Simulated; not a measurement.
**CaMgAsO₄F: ⁷⁵As NMR of the central transition**

Cell: a COD entry, ions relaxed with PBE at fixed cell.

Space group C2/c (No. 15); a = 6.6880, b = 8.9440, c = 7.0446 Å, β = 113.15°.

| site | Wyckoff | site symmetry | x | y | z |
| --- | --- | --- | --- | --- | --- |
| Ca | 4e | 2 | 0.5000 | 0.1662 | 0.7500 |
| Mg | 4a | -1 | 0.5000 | 0.5000 | 0.4999 |
| As | 4e | 2 | 0.5000 | 0.8208 | 0.7499 |
| O7 | 8f | 1 | 0.6781 | 0.9383 | 0.9272 |
| O9 | 8f | 1 | 0.3836 | 0.2860 | 0.3800 |
| F | 4e | 2 | 0.5000 | 0.4167 | 0.7499 |

One atom of each set is listed; the run and its k-mesh use a cell of 16 atoms with edges of 5.58, 5.58, 7.04 Å.

All values are calculated (DFT, r2SCAN, plane waves and PAW, scalar-relativistic, 500 eV cutoff, Γ-centred 5×5×4 k-points, Fermi–Dirac smearing 0.02 eV), not measured.

⁷⁵As has I = 3/2 and Q = 311.0 mb (Pyykkö 2018); at 35.2 T its Larmor frequency is ν₀ = 257.5 MHz. Only the quadrupole interaction is simulated: positions count from each site's isotropic chemical shift, and J coupling is left out, as are shift anisotropy and dipolar coupling, which fast spinning averages.

Simulated pattern of one As site (fast magic-angle spinning, Gaussian broadening 0.9 kHz):

(offset (kHz), height): (-34.11, 0), (-33.19, 0), (-32.28, 4), (-31.36, 8), (-30.45, 8), (-29.53, 8), (-28.61, 9), (-27.70, 16), (-26.78, 22), (-25.87, 23), (-24.95, 24), (-24.04, 25), (-23.12, 27), (-22.21, 28), (-21.29, 30), (-20.37, 32), (-19.46, 36), (-18.54, 43), (-17.63, 84), (-16.71, 100), (-15.80, 78), (-14.88, 72), (-13.97, 71), (-13.05, 77), (-12.14, 91), (-11.22, 77), (-10.30, 63), (-9.39, 55), (-8.47, 50), (-7.56, 47), (-6.64, 44), (-5.73, 41), (-4.81, 39), (-3.90, 37), (-2.98, 35), (-2.06, 34), (-1.15, 30), (-0.23, 10), (0.68, 0), (1.60, 0)

Question: Which |C_Q| and η does the pattern imply?

Answer: The pattern spans 31.8 kHz before broadening and its centre of gravity is at -13.8 kHz, which fixes P_Q; the places of the horns and steps fix η. That gives P_Q = 11.9 MHz, |C_Q| = 11.1 MHz and η = 0.67. The sign of C_Q can't be read from the pattern.

The largest force is 0.6 eV/Å, so the atoms aren't at the calculated equilibrium and relaxing them would move these values.

Hardware: 1 thread of Arm Neoverse V2 (aarch64; 8 cores open to the job, memory cap 3.0 GiB, no GPU), a shared host with a load of 0.5 a core. Wall time 2.1 min, CPU time 2.1 min, peak memory 1.1 GiB.
